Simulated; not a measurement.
Method: DFT PBE, scalar-relativistic, plane waves, PAW. Settings: cutoff 420 eV, Γ-centred meshes spaced at most about 0.3 Å⁻¹, and about 0.25 Å⁻¹ or finer for metals (2π included), Gaussian smearing. No spin polarisation.

All energies are static (0 K, no zero-point motion).

Two forms of Si3Cl2 were relaxed alike.

A.

```xyz
10
Lattice="8.2447 0.0000 0.0000 0.0000 3.7397 0.0000 -3.6989 0.0000 9.3627" Properties=species:S:1:pos:R:3 pbc="T T T"
Si    4.5854    2.8048    7.3416
Si   -0.0395    0.9349    2.0211
Si   -0.8180    2.8048    3.5079
Si    5.3639    0.9349    5.8548
Si    5.1885    2.8048    4.3210
Si   -0.6427    0.9349    5.0417
Cl    3.5409    2.8048    3.0636
Cl    1.0050    0.9349    6.2991
Cl   -2.0993    2.8048    8.7885
Cl    6.6451    0.9349    0.5742
```

B.

```xyz
10
Lattice="5.9527 0.0000 0.0000 0.0000 5.9527 0.0000 0.0000 0.0000 5.5726" Properties=species:S:1:pos:R:3 pbc="T T T"
Si    2.9763    2.9763    0.0000
Si    0.0000    0.0000    0.0000
Si    0.8730    3.8494    4.5458
Si    3.8494    5.0797    1.0268
Si    2.1033    0.8730    1.0268
Si    5.0797    2.1033    4.5458
Cl    1.1185    4.0949    2.4468
Cl    4.0949    4.8341    3.1258
Cl    1.8578    1.1185    3.1258
Cl    4.8341    1.8578    2.4468
```

Task: Which form is favoured at zero pressure, and by what margin per atom?

Result: B is lower, by 31 meV/atom. A has space group P2_1/m (No. 11), 28.9 Å³/atom and no gap on its mesh; B has space group P-42_1m (No. 113), 19.7 Å³/atom and a gap of 0.36 eV. Counting Cl atoms around Si (those within 1.25 times the shortest such distance or 1.15 times the sum of covalent radii; a plus sign parts nearer from farther groups; the shortest distance is added where it is long for a bond; a slash parts the counts of unlike sites), A has Si 1/5+1 from 3.6 Å and B has Si 1/4+4 from 3.3 Å. A holds Si–Si chains (shortest 2.38 Å); B holds Si–Si nets (shortest 2.47 Å). In A, around Si on its first site lie 1 Cl at 2.13 Å and 2 Si at 2.51 Å; around Si on its second site lie 5 Si at 2.38–2.51 Å; Cl on its first site has 1 Si at 2.07 Å; 2 more sites not described. In B, Si on a site of symmetry -4 has 4 Si at 2.50 Å; around Si on a site of symmetry m lie 1 Cl at 2.13 Å and 3 Si at 2.47–2.50 Å; Cl is surrounded by 1 Si at 2.13 Å. Both come from invented guesses.

No dispersion correction is applied, so the spacing and binding between layers, chains or molecules are poorly described (P2_1/m, P-42_1m), and this can change margins and order among such cells. Kohn–Sham gaps at this level usually fall short of measured ones. Cells relaxed within their symmetry can be saddle points.
